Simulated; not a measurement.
Structure relaxation of Nb3H2

Method: DFT PBE, scalar-relativistic, plane waves, PAW. Cutoff 420 eV, Γ-centred k mesh, Gaussian smearing, no spin polarisation in the final step.

Nb3H2 was placed on the sites of a reported Mg3P2 cell (Pn-3m, No. 224), with H in place of P, Nb in place of Mg, at a guessed volume.

```
Nb H
1.0
     5.15572    0.00000    0.00000
     0.00000    5.15572    0.00000
     0.00000    0.00000    5.15572
Nb H
6 4
Direct
  0.00000 0.50000 0.50000
  0.00000 0.50000 0.00000
  0.50000 0.00000 0.50000
  0.00000 0.00000 0.50000
  0.50000 0.00000 0.00000
  0.50000 0.50000 0.00000
  0.25000 0.25000 0.25000
  0.25000 0.75000 0.75000
  0.75000 0.75000 0.25000
  0.75000 0.25000 0.75000
```

Cell and atoms relax at zero pressure; the relaxation can't lower the symmetry of the start.

The zero of energy is the elements' standard structures at the same level (H₂ as a molecule); no fitted shifts are applied.

Q: Which crystal results?

A: It keeps Pn-3m (No. 224). Conventional cell: a = 5.181 Å. Nb has 4 H at 2.24 Å and 4 Nb at 2.59 Å; H has 6 Nb at 2.24 Å.

Space group Pn-3m:1 (No. 224). a = 5.181 Å, b = 5.181 Å, c = 5.181 Å, α = 90.00°, β = 90.00°, γ = 90.00°
```tsv
atom	site	symmetry	x	y	z
Nb	6d	-42.m	0.0000	0.5000	0.5000
H	4b	.-3m	0.2500	0.2500	0.2500
```

Q: What are its volume, energy, density and gap?

A: The volume per atom is 13.91 Å³ and the density is 6.70 g/cm³. The energy over the elements is 0.60 eV/atom and the gap on the 8×8×8 mesh is 0 eV (a metal).

The final run used a 8×8×8 mesh on its 10-atom cell and 0.10 eV smearing. The k mesh leaves about 4 meV/atom of noise in metals. A structure relaxed within its symmetry needn't be a true minimum.

Cost: 2 runs of about 2.2 core-minutes in all, on Arm Neoverse N1 (shared hosts).